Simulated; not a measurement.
# La on Mg(0001): change of the work function, part 2 of 3

Wanted: Δφ(θ) for La/Mg(0001), starting from the fcc site.

Plane-wave DFT, PBE, built-in PAW.

So far, work function, upper face (eV): step 2 (the clean slab) 3.79.

### 3. Adsorbate added, k-mesh 4×4×1, coverage 0.111 ML

System of this step: La/Mg(0001). The cell holds 37 atoms: 36 Mg and 1 La. Cell: a = 9.630 Å, b = 9.630 Å, c = 28.916 Å, α = 90.0°, β = 90.0°, γ = 60.0°. Vacuum lies along c.

The clean slab as it ended is repeated in the plane and the adsorbate is set on one face; the cell's size fixes the coverage, and the k-mesh shrinks with it to keep the sampling density about even. Adsorbate and upper layers relax, since the dipole depends on the height.

input.yaml reads:

```yaml
crystal:
  lattice:
    - [9.6299999999, 0.0, 0.0]
    - [4.815, 8.3398246384, 0.0]
    - [0.0, 0.0, 28.9163444637]
  atoms:
    - { symbol: Mg, position: [0.2222222222, 0.2222222222, 0.3112426611] }
    - { symbol: Mg, position: [0.0, 0.0, 0.4013826856] }
    - { symbol: Mg, position: [0.2222222222, 0.2222222222, 0.4916989938] }
    - { symbol: Mg, position: [0.0, 0.0, 0.582654796] }
    - { symbol: Mg, position: [0.2222222222, 0.5555555556, 0.3112426611] }
    - { symbol: Mg, position: [0.0, 0.3333333333, 0.4013826856] }
    - { symbol: Mg, position: [0.2222222222, 0.5555555556, 0.4916989938] }
    - { symbol: Mg, position: [0.0, 0.3333333333, 0.582654796] }
    - { symbol: Mg, position: [0.2222222222, 0.8888888889, 0.3112426611] }
    - { symbol: Mg, position: [0.0, 0.6666666667, 0.4013826856] }
    - { symbol: Mg, position: [0.2222222222, 0.8888888889, 0.4916989938] }
    - { symbol: Mg, position: [0.0, 0.6666666667, 0.582654796] }
    - { symbol: Mg, position: [0.5555555556, 0.2222222222, 0.3112426611] }
    - { symbol: Mg, position: [0.3333333333, 0.0, 0.4013826856] }
    - { symbol: Mg, position: [0.5555555556, 0.2222222222, 0.4916989938] }
    - { symbol: Mg, position: [0.3333333333, 0.0, 0.582654796] }
    - { symbol: Mg, position: [0.5555555556, 0.5555555556, 0.3112426611] }
    - { symbol: Mg, position: [0.3333333333, 0.3333333333, 0.4013826856] }
    - { symbol: Mg, position: [0.5555555556, 0.5555555556, 0.4916989938] }
    - { symbol: Mg, position: [0.3333333333, 0.3333333333, 0.582654796] }
    - { symbol: Mg, position: [0.5555555556, 0.8888888889, 0.3112426611] }
    - { symbol: Mg, position: [0.3333333333, 0.6666666667, 0.4013826856] }
    - { symbol: Mg, position: [0.5555555556, 0.8888888889, 0.4916989938] }
    - { symbol: Mg, position: [0.3333333333, 0.6666666667, 0.582654796] }
    - { symbol: Mg, position: [0.8888888889, 0.2222222222, 0.3112426611] }
    - { symbol: Mg, position: [0.6666666667, 0.0, 0.4013826856] }
    - { symbol: Mg, position: [0.8888888889, 0.2222222222, 0.4916989938] }
    - { symbol: Mg, position: [0.6666666667, 0.0, 0.582654796] }
    - { symbol: Mg, position: [0.8888888889, 0.5555555556, 0.3112426611] }
    - { symbol: Mg, position: [0.6666666667, 0.3333333333, 0.4013826856] }
    - { symbol: Mg, position: [0.8888888889, 0.5555555556, 0.4916989938] }
    - { symbol: Mg, position: [0.6666666667, 0.3333333333, 0.582654796] }
    - { symbol: Mg, position: [0.8888888889, 0.8888888889, 0.3112426611] }
    - { symbol: Mg, position: [0.6666666667, 0.6666666667, 0.4013826856] }
    - { symbol: Mg, position: [0.8888888889, 0.8888888889, 0.4916989938] }
    - { symbol: Mg, position: [0.6666666667, 0.6666666667, 0.582654796] }
    - { symbol: La, position: [0.1111111111, 0.1111111111, 0.6887573389] }
kpoints:
  mp_grid: { grid: [4, 4, 1] }
hamiltonian:
  xc: pbe
scf:
  occupations: { method: fermi_dirac, width: 0.1 }
  convergence: { dr2_threshold: 1.0e-08 }
efield:
  axis: 3
  dipole_correction: true
  ramp_position: 0.97
  ramp_width: 0.06
relax:
  f_tol: 0.02
  max_steps: 60
  constraints:
    - { sites: [0, 1, 4, 5, 8, 9, 12, 13, 16, 17, 20, 21, 24, 25, 28, 29, 32, 33] }
output:
  write_potential: true
  write_density: true
  volumetric_format: npy
```

Started as:

```bash
> dft run input.yaml --threads 4 --pin off --max-ram 16384MiB --backend cpu --events-out ev --progress --plain --runs-dir out
```

Numbers of over 12 decimals in the logs are rounded to 6 here.

The log of the run:

```text
[...]
Crystal: 37 atoms, lattice volume = 2322.344 Å³
Basis set: ecut = 420 eV, 45343 PW (Γ), exchange–correlation on 144×144×400 points (8 copies of the dense FFT grid, shifted against one another)
Bands: 223, of which v1, the nominal top of the filled ones, is band 186 counted from 1 (185 counted from 0)
Symmetry: 6 space group operations
[...]
k-points: 4 of 16 (time reversal used)
[...]
SCF iter   1: F=—  HF=-75499.702051 eV  |F-HF|=—  |Δ(HF+E_count)|=         —  Δρ=1.95e-3  dr2=1.34e0  ethr=1.77e-3  p=0.543 e·Å  D=4.23e-2 V/Å  ΔV_dip=-1.22 eV  dr2_dipole=5.47e-1  V_vac-E_F(+/−)=2.52/3.74 eV  ⟨swp⟩=15.2  Hψ=5327  notcnv=0
[...]
SCF iter  11: F=-75499.673374 eV  HF=-75499.673374 eV  |F-HF|=2.31e-9  |Δ(HF+E_count)|=   3.38e-8  Δρ=3.60e-7  dr2=9.61e-9  ethr=2.70e-12  p=0.549 e·Å  D=4.28e-2 V/Å  ΔV_dip=-1.24 eV  dr2_dipole=2.28e-9  V_vac-E_F(+/−)=2.50/3.74 eV  ⟨swp⟩=9.5  Hψ=5664  notcnv=0
SCF 1 converged in 11 iterations: F = -75499.673374 eV  dr2 = 9.61e-9
[...]
relax step   1: F+E_penalty+E_count = -75499.67337435 eV  Δ(F+E_penalty+E_count) = +0.000e0 eV  max|allowed force component| = 1.241e0 eV/Å  Δτ_max = 0.0000 Å  (11 SCF iters, accepted)
[...]
SCF iter  11: F=-75499.889101 eV  HF=-75499.889101 eV  |F-HF|=2.12e-9  |Δ(HF+E_count)|=   1.43e-9  Δρ=2.36e-7  dr2=2.57e-9  ethr=2.70e-12  p=0.569 e·Å  D=4.43e-2 V/Å  ΔV_dip=-1.28 eV  dr2_dipole=2.00e-10  V_vac-E_F(+/−)=2.45/3.73 eV  ⟨swp⟩=7.8  Hψ=4953  notcnv=0
SCF 2 converged in 11 iterations: F = -75499.889101 eV  dr2 = 2.57e-9
[...]
relax step   2: F+E_penalty+E_count = -75499.88910109 eV  Δ(F+E_penalty+E_count) = -2.157e-1 eV  max|allowed force component| = 9.884e-1 eV/Å  Δτ_max = 0.1947 Å  (11 SCF iters, accepted)
SCF iter   1: F=—  HF=-75500.061005 eV  |F-HF|=—  |Δ(HF+E_count)|=         —  Δρ=1.57e-3  dr2=1.57e-1  ethr=2.89e-4  p=0.569 e·Å  D=4.43e-2 V/Å  ΔV_dip=-1.28 eV  dr2_dipole=8.99e-3  V_vac-E_F(+/−)=2.46/3.75 eV  ⟨swp⟩=4.2  Hψ=1804  notcnv=0
[...]
SCF iter  12: F=-75500.040756 eV  HF=-75500.040756 eV  |F-HF|=1.46e-9  |Δ(HF+E_count)|=  9.31e-10  Δρ=2.82e-7  dr2=2.46e-9  ethr=2.70e-12  p=0.571 e·Å  D=4.45e-2 V/Å  ΔV_dip=-1.29 eV  dr2_dipole=3.55e-12  V_vac-E_F(+/−)=2.45/3.73 eV  ⟨swp⟩=9.2  Hψ=4698  notcnv=0
SCF 3 converged in 12 iterations: F = -75500.040756 eV  dr2 = 2.46e-9
[...]
relax step   3: F+E_penalty+E_count = -75500.04075597 eV  Δ(F+E_penalty+E_count) = -1.517e-1 eV  max|allowed force component| = 4.198e-1 eV/Å  Δτ_max = 0.1948 Å  (12 SCF iters, accepted)
[...]
relax step   4: F+E_penalty+E_count = -75500.12776211 eV  Δ(F+E_penalty+E_count) = -8.701e-2 eV  max|allowed force component| = 1.042e-1 eV/Å  Δτ_max = 0.1949 Å  (11 SCF iters, accepted)
[...]
relax step   5: F+E_penalty+E_count = -75500.16290425 eV  Δ(F+E_penalty+E_count) = -3.514e-2 eV  max|allowed force component| = 3.717e-2 eV/Å  Δτ_max = 0.1950 Å  (11 SCF iters, accepted)
SCF iter   1: F=—  HF=-75500.170723 eV  |F-HF|=—  |Δ(HF+E_count)|=         —  Δρ=7.72e-4  dr2=1.66e-1  ethr=2.11e-4  p=0.534 e·Å  D=4.16e-2 V/Å  ΔV_dip=-1.20 eV  dr2_dipole=3.70e-2  V_vac-E_F(+/−)=2.54/3.75 eV  ⟨swp⟩=4.8  Hψ=1750  notcnv=0
[...]
SCF iter   9: F=-75500.166805 eV  HF=-75500.166805 eV  |F-HF|=1.38e-9  |Δ(HF+E_count)|=   6.64e-8  Δρ=2.12e-7  dr2=2.14e-9  ethr=2.70e-12  p=0.536 e·Å  D=4.18e-2 V/Å  ΔV_dip=-1.21 eV  dr2_dipole=1.49e-10  V_vac-E_F(+/−)=2.53/3.74 eV  ⟨swp⟩=9.2  Hψ=4796  notcnv=0
SCF 6 converged in 9 iterations: F = -75500.166805 eV  dr2 = 2.14e-9
relax step   6: F+E_penalty+E_count = -75500.16680480 eV  Δ(F+E_penalty+E_count) = -3.901e-3 eV  max|allowed force component| = 1.300e-2 eV/Å  Δτ_max = 0.0461 Å  (9 SCF iters, accepted)
NSCF: frozen V_eff on 4 k-points
[...]
SCF converged after 9 iterations
Free energy (F): -75500.166805 eV
[...]
Internal energy: -75499.441237 eV  (E = F + TS)
E sigma→0 (E₀):  -75499.804021 eV
Entropy (-TS):   -0.725568 eV (-19.610 meV/atom)
Fermi energy:    0.280786 eV
Dipole field:    D = 0.041792 V/Å  (p = 0.536361 e·Å, saw-weighted, corrected)
Work function:   Φ+ = 2.5314 eV   Φ− = 3.7399 eV
[...]
--- Forces (eV/Å), atoms counted from 1 ---
  atom   1  Mg     0.00527364     0.00304474    -0.03561950
  atom   2  Mg    -0.01588204    -0.00916950    -0.01125141
  atom   3  Mg    -0.00127186    -0.00073431    -0.00485568
  atom   4  Mg     0.00334797     0.00193295     0.00168912
  atom   5  Mg     0.00611062    -0.00352797    -0.01574347
  atom   6  Mg     0.00000000     0.01833900    -0.01125141
  atom   7  Mg     0.00204094    -0.00117834    -0.00370288
  atom   8  Mg    -0.00000000    -0.00386591     0.00168912
  atom   9  Mg    -0.00000000    -0.00608947    -0.03561950
  atom  10  Mg     0.03469557    -0.02003150     0.03957580
  atom  11  Mg     0.00000000     0.00146861    -0.00485568
  atom  12  Mg     0.00058280    -0.00033648    -0.00102914
  atom  13  Mg     0.00000000     0.00705594    -0.01574347
  atom  14  Mg     0.01588204    -0.00916950    -0.01125141
  atom  15  Mg     0.00000000     0.00235667    -0.00370288
  atom  16  Mg    -0.00334797     0.00193295     0.00168912
  atom  17  Mg    -0.00611062    -0.00352797    -0.01574347
  atom  18  Mg     0.06088754     0.03515344     0.06432642
  atom  19  Mg    -0.00204094    -0.00117834    -0.00370288
  atom  20  Mg     0.00229036     0.00132234    -0.00100510
  atom  21  Mg     0.00974864    -0.00562838    -0.02109690
  atom  22  Mg    -0.00000000    -0.07030688     0.06432642
  atom  23  Mg     0.01097510    -0.00633647    -0.01299776
  atom  24  Mg    -0.00000000    -0.00264467    -0.00100510
  atom  25  Mg    -0.00527364     0.00304474    -0.03561950
  atom  26  Mg     0.00000000     0.04006299     0.03957580
  atom  27  Mg     0.00127186    -0.00073431    -0.00485568
  atom  28  Mg     0.00000000     0.00067296    -0.00102914
  atom  29  Mg     0.00000000     0.01125676    -0.02109690
  atom  30  Mg    -0.06088754     0.03515344     0.06432642
  atom  31  Mg     0.00000000     0.01267295    -0.01299776
  atom  32  Mg    -0.00229036     0.00132234    -0.00100510
  atom  33  Mg    -0.00974864    -0.00562838    -0.02109690
  atom  34  Mg    -0.03469557    -0.02003150     0.03957580
  atom  35  Mg    -0.01097510    -0.00633647    -0.01299776
  atom  36  Mg    -0.00058280    -0.00033648    -0.00102914
  atom  37  La    -0.00000000    -0.00000000     0.00512577
  max |Σ_I F_I| component: 5.73e-6 eV/Å
--- Band table (eV) ---
  k-point 0: bands = [... 182 lower, -0.0210, 0.4525, 0.4525, 0.4587, 0.5859, 0.5859, 0.6286, 0.7233, ... 33 higher]
  k-point 1: bands = [... 182 lower, 0.1019, 0.2130, 0.2657, 0.2691, 0.5006, 0.5824, 0.6724, 0.7207, ... 33 higher]
  k-point 2: bands = [... 182 lower, 0.2162, 0.2841, 0.3187, 0.3630, 0.3970, 0.4616, 0.4798, 0.5661, ... 33 higher]
  k-point 3: bands = [... 182 lower, -0.2083, -0.1415, -0.0530, 0.0269, 0.1790, 0.2427, 0.5530, 0.5920, ... 33 higher]
--- Relaxed structure (6 steps of the walk, 6 accepted, 0 SCFs on fresh bases) ---
  F+E_penalty+E_count = -75500.16680480 eV   max|allowed force component| = 1.300e-2 eV/Å
  atoms:
    - { symbol: Mg, position: [0.222222, 0.222222, 0.311243] }
    - { symbol: Mg, position: [1.1111101403313754e-11, 1.1111101403313755e-11, 0.401383] }
    - { symbol: Mg, position: [0.224222, 0.224222, 0.489244] }
    - { symbol: Mg, position: [-0.00397617, -0.00397617, 0.574813] }
    - { symbol: Mg, position: [0.222222, 0.555556, 0.311243] }
    - { symbol: Mg, position: [1.1111084274872951e-11, 0.333333, 0.401383] }
    - { symbol: Mg, position: [0.222873, 0.555230, 0.494893] }
    - { symbol: Mg, position: [-0.00397617, 0.341286, 0.574813] }
    - { symbol: Mg, position: [0.222222, 0.888889, 0.311243] }
    - { symbol: Mg, position: [-2.2222224060897133e-11, 0.666667, 0.401383] }
    - { symbol: Mg, position: [0.224222, 0.884889, 0.489244] }
    - { symbol: Mg, position: [-0.00201671, 0.667675, 0.584635] }
    - { symbol: Mg, position: [0.555556, 0.222222, 0.311243] }
    - { symbol: Mg, position: [0.333333, 1.1111101403313755e-11, 0.401383] }
    - { symbol: Mg, position: [0.555230, 0.222873, 0.494893] }
    - { symbol: Mg, position: [0.341286, -0.00397617, 0.574813] }
    - { symbol: Mg, position: [0.555556, 0.555556, 0.311243] }
    - { symbol: Mg, position: [0.333333, 0.333333, 0.401383] }
    - { symbol: Mg, position: [0.555230, 0.555230, 0.494893] }
    - { symbol: Mg, position: [0.328775, 0.328775, 0.588821] }
    - { symbol: Mg, position: [0.555556, 0.888889, 0.311243] }
    - { symbol: Mg, position: [0.333333, 0.666667, 0.401383] }
    - { symbol: Mg, position: [0.558669, 0.887332, 0.490255] }
    - { symbol: Mg, position: [0.328775, 0.675783, 0.588821] }
    - { symbol: Mg, position: [0.888889, 0.222222, 0.311243] }
    - { symbol: Mg, position: [0.666667, -2.222223468803194e-11, 0.401383] }
    - { symbol: Mg, position: [0.884889, 0.224222, 0.489244] }
    - { symbol: Mg, position: [0.667675, -0.00201671, 0.584635] }
    - { symbol: Mg, position: [0.888889, 0.555556, 0.311243] }
    - { symbol: Mg, position: [0.666667, 0.333333, 0.401383] }
    - { symbol: Mg, position: [0.887332, 0.558669, 0.490255] }
    - { symbol: Mg, position: [0.675783, 0.328775, 0.588821] }
    - { symbol: Mg, position: [0.888889, 0.888889, 0.311243] }
    - { symbol: Mg, position: [0.666667, 0.666667, 0.401383] }
    - { symbol: Mg, position: [0.887332, 0.887332, 0.490255] }
    - { symbol: Mg, position: [0.667675, 0.667675, 0.584635] }
    - { symbol: La, position: [0.111111, 0.111111, 0.663286] }
```

Elapsed: 7.8 min, on 4 threads of Arm Neoverse V1, shared host; peak memory 8.4 GiB.

Step by step:

| step | energy less that of the first step (eV) | largest force component (eV/Å) |
| --- | --- | --- |
| 1 | 0.0000 | 1.2406 |
| 2 | -0.2157 | 0.9884 |
| 3 | -0.3674 | 0.4198 |
| 4 | -0.4544 | 0.1042 |
| 5 | -0.4895 | 0.0372 |
| 6 | -0.4934 | 0.0130 |

The run keeps the 6 symmetry operations that it works with, so distortions that break them were not tested.

The atoms that moved most (Å):

| atom | dx | dy | dz | length |
| --- | --- | --- | --- | --- |
| La37 | 0.000 | 0.000 | -0.737 | 0.737 |
| Mg4 | -0.057 | -0.033 | -0.227 | 0.236 |
| Mg16 | 0.057 | -0.033 | -0.227 | 0.236 |
| Mg8 | 0.000 | 0.066 | -0.227 | 0.236 |
| Mg20 | -0.066 | -0.038 | 0.178 | 0.194 |
| Mg32 | 0.066 | -0.038 | 0.178 | 0.194 |
| Mg24 | 0.000 | 0.076 | 0.178 | 0.194 |
| Mg19 | -0.005 | -0.003 | 0.092 | 0.093 |

The relaxed structure:

```xyz
37
Lattice="9.6300 0.0000 0.0000 4.8150 8.3398 0.0000 0.0000 0.0000 28.9163" Properties=species:S:1:pos:R:3
Mg    3.2100    1.8533    9.0000
Mg    0.0000    0.0000   11.6065
Mg    3.2389    1.8700   14.1472
Mg   -0.0574   -0.0332   16.6215
Mg    4.8150    4.6332    9.0000
Mg    1.6050    2.7799   11.6065
Mg    4.8197    4.6305   14.3105
Mg    1.6050    2.8463   16.6215
Mg    6.4200    7.4132    9.0000
Mg    3.2100    5.5599   11.6065
Mg    6.4200    7.3798   14.1472
Mg    3.1954    5.5683   16.9055
Mg    6.4200    1.8533    9.0000
Mg    3.2100    0.0000   11.6065
Mg    6.4200    1.8587   14.3105
Mg    3.2674   -0.0332   16.6215
Mg    8.0250    4.6332    9.0000
Mg    4.8150    2.7799   11.6065
Mg    8.0203    4.6305   14.3105
Mg    4.7492    2.7419   17.0266
Mg    9.6300    7.4132    9.0000
Mg    6.4200    5.5599   11.6065
Mg    9.6525    7.4002   14.1764
Mg    6.4200    5.6359   17.0266
Mg    9.6300    1.8533    9.0000
Mg    6.4200    0.0000   11.6065
Mg    9.6011    1.8700   14.1472
Mg    6.4200   -0.0168   16.9055
Mg   11.2350    4.6332    9.0000
Mg    8.0250    2.7799   11.6065
Mg   11.2350    4.6592   14.1764
Mg    8.0908    2.7419   17.0266
Mg   12.8400    7.4132    9.0000
Mg    9.6300    5.5599   11.6065
Mg   12.8175    7.4002   14.1764
Mg    9.6446    5.5683   16.9055
La    1.6050    0.9266   19.1798
```

This step gave:

```
energy at zero smearing        : -75499.8040 eV
work function, upper face      : 2.531 eV
work function, lower face      : 3.740 eV
dipole along the normal        : 0.5364 e·Å
step between the vacuum levels : -1.208 eV
```

Running mean over 2.60652 Å of the planar mean; the ramp of the sawtooth is left out. The electron's electrostatic potential energy less the Fermi level by z:

z (Å), electron's electrostatic potential energy less the Fermi level (eV) and a bar from the least value:
```
      3.5       3.74 ##############################
      4.0       3.74 ##############################
      4.5       3.74 ##############################
      5.0       3.72 ##############################
      5.5       3.69 ##############################
      6.0       3.59 #############################
      6.5       3.31 ############################
      7.0       2.56 #########################
      7.5       0.66 ##################
      8.0      -2.10 ########
      8.5      -3.59 ##
      9.0      -4.02 
      9.5      -4.07 
     10.0      -4.04 
     10.5      -4.02 
     11.0      -4.02 
     11.5      -4.01 
     12.0      -4.01 
     12.5      -4.03 
     13.0      -4.01 
     13.5      -4.00 
     14.0      -4.01 
     14.5      -4.01 
     15.0      -4.00 
     15.5      -3.84 #
     16.0      -3.84 #
     16.5      -3.98 
     17.0      -3.98 
     17.5      -3.65 ##
     18.0      -2.26 #######
     18.5      -0.24 ###############
     19.0       0.84 ###################
     19.5       1.19 ####################
     20.0       1.43 #####################
     20.5       1.78 ######################
     21.0       2.15 ########################
     21.5       2.39 #########################
     22.0       2.47 #########################
     22.5       2.51 #########################
     23.0       2.52 #########################
     23.5       2.53 #########################
     24.0       2.53 #########################
     24.5       2.53 #########################
     25.0       2.53 #########################
     25.5       2.53 #########################
```

The relaxation took 6 steps and lowered the energy by 0.49 eV; the largest force on the free atoms ends at 0.013 eV/Å.

The covered face has 2.53 eV, -1.26 eV against the clean one; the bare back face has moved by -0.05 eV, a measure of how thin the slab is.

(Part 2 of 3 ends here.)

[Logs are printed without paths, hosts, clocks, repeated set-up lines and the standing remarks that a program may print on its own settings, such as how far it seeks lower states.]

[Hosts, paths, dates, database ids (printed as entryN), source tags and the programs' standing remarks are cut or masked in the printed files.]

[Maps of the electrostatic potential energy from the program leave out the sawtooth potential of an applied field or a dipole correction, so their vacuum need not be flat; planar profiles and work functions include it.]
